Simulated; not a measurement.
Calculated with an electronic-structure code: SiP, relaxation

The input file (plane waves):

```yaml
crystal:
  lattice:
    - [0.0, 3.510026, 0.0]
    - [7.33882, -1.755013, 0.0]
    - [1.73096, 0.0, -8.710857]
  atoms:
    - { symbol: Si, position: [0.06997, 0.13994, 0.90662] }
    - { symbol: Si, position: [0.93003, 0.86006, 0.09338] }
    - { symbol: Si, position: [0.62714, 0.25428, 0.57236] }
    - { symbol: Si, position: [0.37286, 0.74572, 0.42764] }
    - { symbol: Si, position: [0.74777, 0.49554, 0.7139] }
    - { symbol: Si, position: [0.25223, 0.50446, 0.2861] }
    - { symbol: P, position: [0.65278, 0.30556, 0.31262] }
    - { symbol: P, position: [0.34722, 0.69444, 0.68738] }
    - { symbol: P, position: [0.65959, 0.31918, 0.95299] }
    - { symbol: P, position: [0.34041, 0.68082, 0.04701] }
    - { symbol: P, position: [0.03478, 0.06956, 0.66513] }
    - { symbol: P, position: [0.96522, 0.93044, 0.33487] }
  symmetry: { tolerance: 0.0003 }
kpoints:
  mp_grid: { grid: [5, 5, 2], shift: [0, 0, 0] }
magnetization:
  spin_polarized: false
scf:
  occupations: { method: fermi_dirac }
  lower_state_search: "off"
hamiltonian:
  pseudopotentials: { kind: paw }
  xc: pbe
basis:
  ecutwfc: 420
  fft_grid_basis: typed
relax:
  max_steps: 40
  cell: { p_target: 5.0 }
  f_tol: 0.03
output:
  forces: true
  stress: true
  eigenvalues: true
  populations: true
  elf: true
  write_potential: true
  volumetric_format: npy
  dos:
    e_range: [-12, 8]
    de: 0.05
    projected: { site_lists: { P: [P], Si: [Si] } }
  write_density: true
  bader: false
checkpoint:
  read: saved_state
```

Run with:

```bash
dft run input.yaml --threads 2 --pin off --max-ram 3584MiB --backend cpu --events-out ev --progress --plain --runs-dir out
```

Origin of the cell: a known structure type with other elements, at an estimated volume, so it need not be a known compound.

The smearing width isn't typed, so it takes its default of 0.1 eV.

The saved state is a converged single point of the same cell.

Steps («new basis» is an SCF on plane waves selected anew at the same cell):

```csv
step,ΔH (meV/atom),max force component (eV/Å),P (GPa),volume (Å³),SCF iterations,step was
1,0.0,0.305,3.33,224.39,6,accepted
2,-3.6,0.168,5.39,215.91,6,accepted
3,-4.8,0.047,4.88,218.88,5,accepted
4,-4.8,0.018,5.02,217.94,5,accepted
5,-4.9,0.004,4.99,218.10,6,accepted
6,-4.8,0.004,4.99,218.10,4,new basis
```

Before:

Space group C2/m (No. 12); the run's cell has a = 3.510 Å, b = 7.546 Å, c = 8.881 Å, α = 79.07°, β = 90.00°, γ = 103.45°. Shortest distances: P–Si 2.26 Å, Si–Si 2.36 Å, P–P 3.18 Å.

The relaxed structure.

Space group C2/m (No. 12); the run's cell has a = 3.531 Å, b = 7.349 Å, c = 8.826 Å, α = 79.20°, β = 90.00°, γ = 103.90°. Shortest distances: P–Si 2.25 Å, Si–Si 2.32 Å, P–P 3.12 Å.

```xyz
12
Lattice="0.0000 3.5305 0.0000 7.1336 -1.7653 -0.0086 1.6928 0.0000 -8.6617" Properties=species:S:1:pos:R:3 pbc="T T T"
Si    2.5393    0.0000   -7.8550
Si    6.2871    1.7653   -0.8153
Si    2.7810    1.7653   -4.9694
Si    6.0453    0.0000   -3.7009
Si    4.7649    1.7653   -6.1705
Si    4.0615    0.0000   -2.4998
P     2.6623    1.7653   -2.7233
P     6.1641    0.0000   -5.9470
P     3.9149    1.7653   -8.2635
P     4.9115    0.0000   -0.4068
P     1.5959    0.0000   -5.7624
P     7.2305    1.7653   -2.9080
```

```yaml
Enthalpy_lowered_by: 4.8 meV/atom
Volume_change: -2.80 %
Final_pressure: 4.99 GPa
Relaxation_steps_listed: 6
```

Caveats: the k mesh is coarse if the cell is a metal; the relaxation held the start's symmetry, so the end may be a saddle point.

It ran for 37 s on 2 threads of Intel(R) Xeon(R) Platinum 8375C CPU @ 2.90GHz (Ice Lake) (shared host), peak memory 0.7 GiB, from a saved density.
